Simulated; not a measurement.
Below is a relaxed structure of Al₃BiO₃. The cell was found from a proposed guess, not taken from experiment.

All numbers below come from DFT PBE, scalar-relativistic, plane waves, PAW. Cutoff 420 eV, Γ-centred mesh, Gaussian smearing, no spin polarisation.

```
Al Bi O
1.0
     3.04808    0.00000    0.00000
    -1.52404    2.63971    0.00000
     0.00000    0.00000   14.38227
Al Bi O
3 1 3
Direct
  0.33333 0.66667 0.61479
  0.00000 0.00000 0.40907
  0.33333 0.66667 0.13057
  0.00000 0.00000 0.94256
  0.33333 0.66667 0.49421
  0.00000 0.00000 0.65225
  0.66667 0.33333 0.36155
```

The zero of energy is the elements' standard structures at the same level (O₂ as a molecule); no fitted shifts are applied.

Q: What space group does it have?

A: P3m1 (No. 156). Conventional cell: a = 3.048 Å, c = 14.382 Å. Around Al on its first site lie 1 O at 1.73 Å and 3 O at 1.84 Å; around Al on its second site lie 3 O at 1.89 Å and 3 O at 2.14 Å; Bi is surrounded by 6 Bi at 3.05 Å and 3 Al at 3.23 Å; around O on its first site lie 1 Al at 1.73 Å and 3 Al at 2.14 Å; 3 more sites not described.

Q: How far does it lie from the elements in energy?

A: −1.80 eV/atom.

Q: Is it a metal?

A: Yes, bands cross the Fermi level on the 12×12×4 mesh.

The last run used a 12×12×4 mesh (in the run's order of axes) for its 7-atom cell and Gaussian smearing of 0.10 eV. No dispersion correction is applied, so the spacing and binding between layers, chains or molecules are poorly described. These runs have no spin–orbit coupling, which can matter for Bi. A structure relaxed within its symmetry needn't be a true minimum. Another cell of the same search, in P2_1/m, lies 106 meV/atom lower, so this cell isn't the stable form at this level.

Run times: 4 of the runs behind this (inputs of 7 to 14 atoms; 1 unconverged or failed) lasted 28 s to 5.9 min of wall time each, on one thread of Intel Xeon 6975P-C (Granite Rapids). Launch command: `dft run input.yaml --threads 1 --pin off --max-ram 2560MiB --backend cpu --events-out ev --progress --plain --runs-dir out`. The hosts were shared, so the times are rough. The program was a development build.
